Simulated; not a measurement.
# NaCl-LiCl random alloys: a few random alloy cells with their mixing energies

Computed with the Python package of the program (0.2.0).

`run_random_alloy.py`
```python
"""Random Na-Li cells of 8 mixed sites, after relaxing atoms and volume at fixed cell shape."""

from collections import Counter
import csv

import dft as az
import numpy as np


def rocksalt(a_site, b_site, a):
    return (
        az.Lattice.fcc(a)
        .space_group(225)
        .atom(a_site, [0, 0, 0])
        .atom(b_site, [0.5, 0.5, 0.5])
        .primitive()
    )

A_FIRST, A_LAST = 5.62, 5.13


def ground_state(name, crystal):
    calc = (
        crystal.calculation()
        .functional("pbe")
        .basis(510)
        .scf(max_iterations=70)
        .kpoints(spacing=0.3)
        .occupations("gaussian", width=0.01)
        .band_table()
    )
    calc = calc.relax(force_tolerance=0.03, max_steps=30, fix_cell=["shape"])
    return calc.run(threads=1)


def volume_per_atom(outcome):
    return abs(np.linalg.det(outcome.lattice.cell_ang)) / len(outcome.lattice.sites)


def counts(outcome):
    return Counter(site.symbol for site in outcome.lattice.sites)


def gap_ev(outcome):
    # nan where the run reports no band edges: a metal, overlapping bands, or a gap that is small against the smearing
    edges = outcome.report.get("band_edges_ev")
    return edges[1] - edges[0] if edges else float("nan")

phases = {"NaCl": rocksalt("Na", "Cl", A_FIRST), "LiCl": rocksalt("Li", "Cl", A_LAST)}
for k in [3]:
    a = A_FIRST + (A_LAST - A_FIRST) * k / 8
    supercell = rocksalt("Na", "Cl", a).supercell(2).resolved()
    for seed in [93, 47]:
        drawn = supercell.site_disorder().occupy("Na", Na=8 - k, Li=k).random(seed=seed)
        phases[f"Na{8 - k}Li{k} seed {seed}"] = drawn.crystal

done = {}
for name, crystal in phases.items():
    done[name] = ground_state(name, crystal)
    print(f"{name}: {done[name].report['energy_sigma0_ev']:.4f} eV, {len(done[name].lattice.sites)} atoms")

# x is the share of the second element on the mixed sites; both end members stand on this same lattice
x = {name: counts(o)["Li"] / (counts(o)["Na"] + counts(o)["Li"]) for name, o in done.items()}
first, last = min(x, key=x.get), max(x, key=x.get)
energy = {name: o.report["energy_sigma0_ev"] / len(o.lattice.sites) for name, o in done.items()}
volume = {name: volume_per_atom(o) for name, o in done.items()}
rows = []
for name in sorted(done, key=x.get):
    line = lambda table: (1 - x[name]) * table[first] + x[name] * table[last]
    rows.append((name, x[name], 1000 * (energy[name] - line(energy)), volume[name], 100 * (volume[name] / line(volume) - 1), gap_ev(done[name])))
with open("random_alloy.csv", "w", newline="") as handle:
    writer = csv.writer(handle)
    writer.writerow(["cell", "x(Li)", "E_mix (meV/atom)", "V (A^3/atom)", "excess V (%)", "gap (eV)"])
    writer.writerows([round(v, 4) if isinstance(v, float) else v for v in row] for row in rows)
print(open("random_alloy.csv").read())
xs, gaps = np.array([row[1] for row in rows]), np.array([row[5] for row in rows])
bow = xs * (1 - xs)
if np.isfinite(gaps).all():
    print("bowing parameter of these cells", round(float(bow @ ((1 - xs) * gaps[0] + xs * gaps[-1] - gaps) / (bow @ bow)), 2), "eV")
```

```console
$ python run_random_alloy.py
NaCl: -2569.5556 eV, 2 atoms
LiCl: -1287.8340 eV, 2 atoms
Na5Li3 seed 93: -16710.9810 eV, 16 atoms
Na5Li3 seed 47: -16710.9810 eV, 16 atoms
cell,x(Li),E_mix (meV/atom),V (A^3/atom),excess V (%),gap (eV)
NaCl,0.0,0.0,23.0784,0.0,4.9993
Na5Li3 seed 93,0.375,18.6987,20.8448,0.0821,5.2881
Na5Li3 seed 47,0.375,18.6987,20.8448,0.0821,5.2881
LiCl,1.0,0.0,17.0766,0.0,6.2594

bowing parameter of these cells 0.78 eV
```

Absolute energies stand on the zero of these potentials, so only differences at equal settings mean something. Semilocal gaps usually lie well under measured ones. Atoms and volume are relaxed with the cell's shape held, which in cells of lower than cubic symmetry can hide stresses and shift volumes. Gaps and levels are Kohn-Sham values on a finite set of k-points. Cells of eight mixed sites are far from the random limit, and both end members stand on the same lattice, which need not be their own. Differences under 10 to 15 meV an atom lie within the error of mesh and functional. The cells are prototypes set up for this calculation and needn't exist. Run time: 2.7 min on 1 thread of Intel(R) Xeon(R) 6975P-C (Granite Rapids), on a shared host, peak memory 0.89 GiB.
